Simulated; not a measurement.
An input and the part of its output that reports the observables at the nuclei.

The cell is a structure deposited in the COD, relaxed with PBE at fixed cell and then changed (z stretched by 2 %, ions relaxed).

```yaml
crystal:
  lattice:
    - [2.8276671207, 1.6325543733, 2.364086653]
    - [-2.8276671207, 1.6325543733, 2.364086653]
    - [0.0, -3.2651087466, 2.364086653]
  atoms:
    - { symbol: Ba, position: [-0.0019543295, -0.0019543295, -0.0019543295] }
    - { symbol: Ti, position: [0.4863644942, 0.4863644942, 0.4863644942] }
    - { symbol: O, position: [0.5100996181, 0.5100996181, 0.0166905991] }
    - { symbol: O, position: [0.0166905991, 0.5100996181, 0.5100996181] }
    - { symbol: O, position: [0.5100996181, 0.0166905991, 0.5100996181] }
kpoints:
  mp_grid: { grid: [8, 8, 8] }
scf:
  occupations: { method: fermi_dirac, width: 0.02 }
hamiltonian:
  xc: pbe
  pseudopotentials: { kind: paw }
output:
  forces: true
  stress: true
  populations: true
  efg:
    quadrupole_moments_barn: { Ba: 0.236, Ti: 0.247, O: -0.02558 }
    contact_densities: true
  write_density: true
  write_potential: true
  elf: true
  volumetric_format: npy
relax:
  f_tol: 0.02
  max_steps: 60
```

```sh
dft run input.yaml --threads 1 --pin off --max-ram 3072MiB --backend cpu --events-out ev --progress --plain --runs-dir out
```

The run relaxes the ions first, and the block belongs to the relaxed positions.

Of the output, the block on the nuclei alone is shown; the set-up, the SCF iterations, energies, forces and stress are cut.

```
--- PAW observables at the nuclei: V_zz in 10²¹ V/m², potentials from the cell's mean, atoms counted from 1 ---
  atom   1  Ba V_zz =    +1.816242   η = 0.0000   by run symmetry: allowed   C_q = +10.3643 MHz
            electrostatic potential = -9627.461974 V   contact ρ = 2065457.604271 e/Å³
  atom   2  Ti V_zz =    +1.116411   η = 0.0000   by run symmetry: allowed   C_q = +6.6677 MHz
            electrostatic potential = -2530.078948 V   contact ρ = 56791.569509 e/Å³
  atom   3  O  V_zz =    +2.189568   η = 0.0112   by run symmetry: allowed   C_q = -1.3543 MHz
            electrostatic potential = -627.729891 V   contact ρ = 2157.584658 e/Å³
  atom   4  O  V_zz =    +2.189568   η = 0.0112   by run symmetry: allowed   C_q = -1.3543 MHz
            electrostatic potential = -627.729891 V   contact ρ = 2157.584658 e/Å³
  atom   5  O  V_zz =    +2.189568   η = 0.0112   by run symmetry: allowed   C_q = -1.3543 MHz
            electrostatic potential = -627.729891 V   contact ρ = 2157.584658 e/Å³
```

The relaxation (5 steps) took 41 s of wall time (40 s of CPU time) and 0.51 GiB at its peak, on 1 thread of Intel Xeon Platinum 8488C (Sapphire Rapids) (x86_64; 16 cores open to the job, memory cap 3.0 GiB, no GPU), a shared host with a load of 0.4 a core.

Without spin–orbit coupling (the program notes it for Ba) the gradients can shift by some per cent, and by up to a factor of two, as the program warns.
